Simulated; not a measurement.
An input:

```yaml
crystal:
  lattice:
    - [0.0, 3.2221459129, 3.2221459129]
    - [3.2221459129, 0.0, 3.2221459129]
    - [3.2221459129, 3.2221459129, 0.0]
  atoms:
    - { symbol: Ta, position: [0.125, 0.125, 0.125] }
    - { symbol: Ta, position: [0.875, 0.875, 0.875] }
hamiltonian:
  xc: blyp
  pseudopotentials:
    kind: paw
    paw:
      Ta: "pseudopotentials/Ta.paw"
basis:
  ecutwfc: 420
  fft_grid_basis: typed
kpoints:
  mp_grid: { grid: [10, 10, 10], shift: [0, 0, 0] }
magnetization:
  spin_polarized: false
scf:
  occupations: { method: fermi_dirac, width: 0.1 }
  lower_state_search: "off"
output:
  stress: true
```

Output

```
Engine: dft, x86_64-unknown-linux-gnu
Pseudopotentials: kind: paw
Pseudopotential: Ta, paw, valence charge 13, recommended cutoff 420 eV (normal) 
Functional definition: BLYP
  parameter beta = 0.0042
  parameter a = 0.04918
  parameter b = 0.132
  parameter c = 0.2533
  parameter d = 0.349
  exchange = b88_x(beta = beta)
  correlation = lyp_c(a = a, b = b, c = c, d = d)
Crystal: 2 atoms, lattice volume = 66.906 Å³
Basis set: ecut = 420 eV, 1291 PW (Γ), exchange–correlation on 64×64×64 points (8 copies of the dense FFT grid, shifted against one another)
Bands: 17, of which v1, the nominal top of the filled ones, is band 13 counted from 1 (12 counted from 0)
Symmetry: 48 space group operations
Space group: Fd-3m (ITA 227), of the structure as read, at distance tolerance 4.1e-5 Å
k-points: 47 of 1000
Non-local potential: Ta, projectors of the file, l = 0: 3, l = 1: 2, l = 2: 2, l = 3: 1
PAW form: soft (Blöchl's): semilocal exchange-correlation on the pseudo side does not see the compensation charge
PAW frozen core: Ta, regenerated for the run's functional, and the local potential with it (the file was generated under x = pbe(κ = 0.804, μ = 0.2195149727645171), c = pbe(β = 0.06672455060314922))
PAW one-centre angular grid: Ta, 590 points (default); XC on 64 Gauss nodes
Initial density: superposition of atomic densities (neutral atoms: chi_scale 0, normalization atom), corrected by the library's trained network
Initial wavefunctions: pseudopotential atomic-orbital guess
Functional: x = b88, c = lyp
SCF iter   1: F=—  HF=-19907.525963 eV  |F-HF|=—  |Δ(HF+E_count)|=         —  Δρ=6.95e-3  dr2=4.60e-2  ethr=1.77e-3  ⟨swp⟩=4.9  Hψ=3859  notcnv=0
SCF iter   2: F=—  HF=-19907.521851 eV  |F-HF|=—  |Δ(HF+E_count)|=   4.11e-3  Δρ=4.35e-3  dr2=1.85e-2  ethr=1.77e-4  ⟨swp⟩=1.0  Hψ=1175  notcnv=0
SCF iter   3: F=—  HF=-19907.520312 eV  |F-HF|=—  |Δ(HF+E_count)|=   1.54e-3  Δρ=6.88e-4  dr2=3.60e-4  ethr=7.11e-5  ⟨swp⟩=2.0  Hψ=1036  notcnv=0
SCF iter   4: F=—  HF=-19907.520490 eV  |F-HF|=—  |Δ(HF+E_count)|=   1.78e-4  Δρ=1.79e-4  dr2=2.02e-5  ethr=1.38e-6  ⟨swp⟩=2.0  Hψ=1048  notcnv=0
SCF iter   5: F=—  HF=-19907.520523 eV  |F-HF|=—  |Δ(HF+E_count)|=   3.33e-5  Δρ=4.56e-5  dr2=2.30e-6  ethr=7.76e-8  ⟨swp⟩=2.0  Hψ=1034  notcnv=0
SCF iter   6: F=-19907.520527 eV  HF=-19907.520527 eV  |F-HF|=2.37e-7  |Δ(HF+E_count)|=   3.24e-6  Δρ=1.03e-5  dr2=9.03e-8  ethr=3.85e-10  ⟨swp⟩=3.3  Hψ=3273  notcnv=0
SCF 1 converged in 6 iterations: F = -19907.520527 eV  dr2 = 9.03e-8
SCF converged after 6 iterations
Free energy (F): -19907.520527 eV
Harris-Foulkes:  -19907.520527 eV  (|F-HF|=2.37e-7)
Internal energy: -19907.372300 eV  (E = F + TS)
E sigma→0 (E₀):  -19907.446413 eV
Entropy (-TS):   -0.148227 eV (-74.113 meV/atom)
Fermi energy:    8.766421 eV
--- Per-component energies (eV) ---
  E_band       = -461.108316
  E_kinetic    = 721.082620
  E_local      = -2110.859725  (includes V_loc(G=0)·N_el)
  E_nonlocal   = 31.423072
  E_hartree    = 754.938539
  E_xc         = -423.547567
  E_vxc        = -390.665252  (∫ρ·V_xc dr)
  E_paw        = -16846.677352  (= ΣΔE_a)
  E_vpaw       = -221.957604  (= ΣTr[D̂ρ^β])
  E_aug_tail   = 0.000367  (compensation charges beyond the density's cutoff)
  E_ewald      = -2034.201636
  E_core_change = 0.469382  (= ΣΔE_core)
  E_smearing   = -0.148227  (= −TS)
  E_closure    = 0.000000  (closes the sum)
  Σ components = -19907.520527   (vs F -19907.520527, Δ=0.00e0)
--- Stress (GPa, compression-positive) ---
       -5.808016       0.000000       0.000000
        0.000000      -5.808016       0.000000
       -0.000000      -0.000000      -5.808016
  P = ⅓ Tr σ = -5.8080 GPa (-58.080 kbar)
```

Cost: the BLYP equation of state behind this (2 atoms in its input) needed 1.2 s on 2 threads of Intel Xeon Platinum 8375C (Ice Lake). The host was shared with other jobs. The program was a development build.
